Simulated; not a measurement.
Ba2SeS as one 4-atom ordering (R-3m) on the rocksalt lattice at its r2SCAN geometry, run in a plane-wave code at 3 levels of theory. Note: simulated data, non-magnetic, for a generated structure that need not be the stable one.

The PBE+SOC input:
```yaml
crystal:
  lattice:
    - [2.3098706015, 1.3336044136, 7.5494503088]
    - [-2.3098706015, 1.3336044136, 7.5494503088]
    - [0.0, -2.6672088271, 7.5494503088]
  atoms:
    - { symbol: S, position: [1.0, 0.0, 0.0] }
    - { symbol: Se, position: [0.5, 0.5, 0.5] }
    - { symbol: Ba, position: [0.2526674812, 0.2526674812, 0.2526674812] }
    - { symbol: Ba, position: [0.7473325188, 0.7473325188, 0.7473325188] }
kpoints:
  mp_grid: { grid: [6, 6, 6] }
  band_path:
    path:
      - [0.0, 0.0, 0.0]
      - [0.5, 0.5, 0.5]
      - [0.8125300383, 0.1874699617, 0.5]
      - [0.5, -0.1874699617, 0.1874699617]
      - [0.5, 0.0, 0.0]
      - [0.3437349808, -0.3437349808, 0.0]
      - [0.6562650192, 0.0, 0.3437349808]
      - [0.5, 0.0, 0.5]
    npoints: 1
hamiltonian:
  xc: pbe
scf:
  occupations: { method: fixed }
  n_extra_bands: 10
magnetization:
  noncollinear: true
  spin_orbit: true
output:
  forces: true
  stress: true
  eigenvalues: true
```

Main results, then, where recorded, the levels near the gap in eV from the Fermi energy (columns number the bands from 0), one row a point of the path (Γ, T, H₂, H₀, L, S₀, S₂, F):
```
Crystal: 4 atoms, lattice volume = 139.534 Å³
Symmetry: 12 space group operations + 12 with time reversal
Magnetic group: BNS 166.98 (UNI 1328)
```
```
Basis set: ecut = 420 eV, 2743 PW (Γ), FFT grids on a1−a3, a2−a3, a3
Bands: 52, of which v1, the nominal top of the filled ones, is band 42 counted from 1 (41 counted from 0)
k-points: 32 of 216
Free energy (F): -18288.325292 eV
Fermi energy:    6.088515 eV
--- Forces (eV/Å), atoms counted from 1 ---
  atom   1  S       0.00000      0.00000      0.00000
  atom   2  Se      0.00000      0.00000      0.00000
  atom   3  Ba      0.00000      0.00000      0.01666
  atom   4  Ba      0.00000      0.00000    -0.01666
--- Stress (GPa, compression-positive) ---
        0.111365       0.000000       0.000000
        0.000000       0.111365       0.000000
        0.000000       0.000000       0.127548
  P = ⅓ Tr σ = 0.1168 GPa (1.168 kbar)
```
```tsv
band_36	band_37	band_38	band_39	band_40	band_41	band_42	band_43	band_44	band_45	band_46	band_47
-0.320	-0.320	-0.038	-0.038	0.000	0.000	3.162	3.162	3.615	3.615	3.618	3.618
-0.875	-0.875	-0.603	-0.603	-0.417	-0.417	3.688	3.688	3.849	3.849	4.329	4.329
-0.862	-0.862	-0.778	-0.778	-0.709	-0.709	3.587	3.587	3.747	3.747	4.837	4.837
-0.862	-0.862	-0.778	-0.778	-0.709	-0.709	3.587	3.587	3.747	3.747	4.837	4.837
-0.876	-0.876	-0.851	-0.851	-0.562	-0.562	3.126	3.126	3.267	3.267	5.354	5.354
-0.856	-0.856	-0.778	-0.778	-0.680	-0.680	3.568	3.568	4.179	4.179	4.314	4.314
-0.856	-0.856	-0.778	-0.778	-0.680	-0.680	3.568	3.568	4.179	4.179	4.314	4.314
-0.736	-0.736	-0.420	-0.420	-0.166	-0.166	1.976	1.976	5.044	5.044	5.291	5.291
```

With PBE+SOC the valence top lies at Γ and the conduction bottom at F, 1.98 eV higher; the smallest vertical gap, at F, is 2.14 eV.

Question: In the first input these blocks are replaced (the band path and keys that only write files left aside):
```yaml
hamiltonian:
  xc: r2scan
scf:
  occupations: { method: fixed }
  n_extra_bands: 5
```
(magnetization left out)
What comes out?

Answer:
```
Basis set: ecut = 500 eV, 3579 PW (Γ), FFT grids on a1−a2, a2, −a2+a3
Bands: 26, of which v1, the nominal top of the filled ones, is band 21 counted from 1 (20 counted from 0)
k-points: 32 of 216
Free energy (F): -18322.477427 eV
Fermi energy:    5.746387 eV
--- Forces (eV/Å), atoms counted from 1 ---
  atom   1  S       0.00000      0.00000      0.00000
  atom   2  Se      0.00000      0.00000      0.00000
  atom   3  Ba      0.00000      0.00000      0.00164
  atom   4  Ba      0.00000      0.00000    -0.00164
--- Stress (GPa, compression-positive) ---
        0.004548       0.000000       0.000000
        0.000000       0.004548       0.000000
        0.000000       0.000000       0.005853
  P = ⅓ Tr σ = 0.0050 GPa (0.050 kbar)
```
```tsv
band_18	band_19	band_20	band_21	band_22	band_23
-0.047	0.000	0.000	3.894	4.171	4.171
-0.803	-0.404	-0.404	4.229	4.390	4.893
-0.709	-0.704	-0.639	4.094	4.266	5.392
-0.709	-0.704	-0.639	4.094	4.266	5.392
-0.799	-0.710	-0.489	3.611	3.779	5.972
-0.722	-0.699	-0.598	4.077	4.720	4.846
-0.722	-0.699	-0.598	4.077	4.720	4.846
-0.642	-0.207	-0.176	2.435	5.612	5.878
```
The r2SCAN gap is indirect, 2.43 eV (Γ to F), below the direct gap of 2.61 eV at F. The mean stress is close to zero (0.00 GPa).

HSE06. Against the first input these blocks differ (the band path and keys that only write files left aside):
```yaml
kpoints:
  mp_grid: { grid: [4, 4, 4] }
hamiltonian:
  xc: hse06
scf:
  occupations: { method: fixed }
  n_extra_bands: 5
```
(magnetization left out)

```
Basis set: ecut = 420 eV, 2743 PW (Γ), FFT grids on a1−a3, a2−a3, a3
Bands: 26, of which v1, the nominal top of the filled ones, is band 21 counted from 1 (20 counted from 0)
k-points: 13 of 64
Exchange kernel: α = 0.2500, screened, ω = 0.2079 Å⁻¹, Wigner–Seitz truncation, v(0) = 1043.5820 eV·Å³, q-mesh 4×4×4
hybrid outer 1: dexx = +1.000e-2 eV, tail = 4.80e-5 eV
hybrid outer 2: dexx = +3.719e-7 eV, tail = 1.15e-8 eV, Δε = 3.20e-3 eV, ΔF = 2.71e-3 eV/Å
Free energy (F): -18290.849620 eV
Fermi energy:    5.385323 eV
--- Forces (eV/Å), atoms counted from 1 ---
  atom   1  S       0.00000      0.00000      0.00000
  atom   2  Se      0.00000      0.00000      0.00000
  atom   3  Ba      0.00000      0.00000      0.00705
  atom   4  Ba      0.00000      0.00000    -0.00705
--- Stress (GPa, compression-positive) ---
       -0.250227       0.000000       0.000000
        0.000000      -0.250227       0.000000
        0.000000       0.000000      -0.257986
  P = ⅓ Tr σ = -0.2528 GPa (-2.528 kbar)
```
```tsv
band_18	band_19	band_20	band_21	band_22	band_23
-0.055	0.000	0.000	4.187	4.723	4.723
-0.884	-0.422	-0.422	4.743	4.926	5.485
-0.780	-0.766	-0.700	4.643	4.812	5.999
-0.780	-0.766	-0.700	4.643	4.812	5.999
-0.888	-0.763	-0.524	4.160	4.291	6.530
-0.781	-0.768	-0.663	4.622	5.278	5.429
-0.781	-0.768	-0.663	4.622	5.278	5.429
-0.734	-0.244	-0.207	2.928	6.096	6.497
```

The HSE06 gap is indirect, 2.93 eV (Γ to F), below the direct gap of 3.14 eV at F. The mean stress, -0.3 GPa, is small, and the program warns that its thresholds are loose for a hybrid's stress.

Small level splittings and stresses of the hybrids carry the error of their coarser meshes.

Totals of different functionals, or with and without spin-orbit coupling, can't be compared.

Only the levels marked +SOC include spin-orbit coupling.

Cost: 6 timed runs behind this (inputs of 4 atoms) needed 23 s to 11 min of wall time each (median 69 s), on 2 threads (processor not recorded). For example: PBE band structure, 23 s; r2SCAN single point, 39 s; PBE relaxation, 68 s; r2SCAN relaxation, 1.7 min; HSE06 single point, 11 min. Launch command: `dft run input.yaml --threads 2 --pin off --max-ram 2211MiB --backend cpu --events-out ev --progress --plain --runs-dir out`. This isn't a like-for-like benchmark. The program was a development build.
